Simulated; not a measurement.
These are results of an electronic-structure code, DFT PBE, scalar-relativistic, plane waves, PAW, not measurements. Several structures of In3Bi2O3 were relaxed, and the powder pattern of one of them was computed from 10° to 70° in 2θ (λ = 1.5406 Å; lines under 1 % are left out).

Cu Kα1 powder pattern (kinematic, no thermal factors).
2θ (°) (relative intensity): 14.72 (5), 22.16 (3), 23.97 (4), 25.11 (53), 28.25 (85), 29.70 (6), 32.88 (100), 34.16 (34), 34.99 (11), 37.37 (30), 37.38 (46), 38.52 (9), 41.10 (19), 44.89 (3), 49.09 (35), 51.52 (25), 51.53 (2), 51.81 (11), 54.48 (1), 55.91 (13), 57.60 (23), 57.86 (12), 58.43 (4), 59.24 (4), 60.34 (35), 63.27 (26), 64.07 (4), 64.83 (7), 67.15 (17), 68.69 (2)

Task: Which structure gives it?
A. Space group P-3m1 (No. 164), trigonal, a = 3.414 Å, c = 16.557 Å. Around In on a site of symmetry 3m lie 3 O at 2.13 Å, 3 O at 2.46 Å, 9 In at 3.41–3.54 Å, 1 O at 3.75 Å, 3 O at 4.02 Å, 1 Bi at 4.16 Å and 3 O at 4.21 Å; around Bi lie 3 In at 3.30 Å, 6 Bi at 3.41 Å, 3 O at 3.89 Å and 1 In at 4.16 Å; around O on a site of symmetry 3m lie 3 In at 2.13 Å, 3 O at 3.01 Å, 6 O at 3.41 Å, 1 In at 3.75 Å and 3 Bi at 3.89 Å; 2 more sites not described.
B. Space group P-6m2 (No. 187), hexagonal, a = 3.600 Å, c = 15.233 Å. In on a site of symmetry 3m is surrounded by 1 In at 2.90 Å, 3 Bi at 3.39 Å and 6 In at 3.60 Å; Bi has 3 O at 2.43 Å and 3 In at 3.39 Å; around O on a site of symmetry 3m lie 1 In at 2.23 Å and 3 Bi at 2.43 Å; 2 more sites not described.
C. Space group P-4m2 (No. 115), tetragonal, a = 3.709 Å, c = 12.023 Å. In on a site of symmetry 2mm has 4 O at 2.17 Å, 4 In at 3.46 Å and 4 Bi at 3.51 Å; Bi has 2 In at 3.16 Å, 2 O at 3.16 Å, 4 In at 3.51 Å, 4 Bi at 3.71 Å and 4 O at 3.92 Å; O on its first site has 4 In at 2.17 Å, 4 O at 2.62 Å, 4 O at 3.71 Å and 4 Bi at 3.92 Å; 3 more sites not described.

Result: C. Its strongest line, at 2θ = 32.88°, has d = λ/(2 sin θ) = 2.722 Å and is the (1 0 3) reflection of the conventional P-4m2 cell with a = 3.709 Å, c = 12.023 Å. The others have their strongest lines at 37.3° (A); 31.0° (B).

The cells needn't be stable.
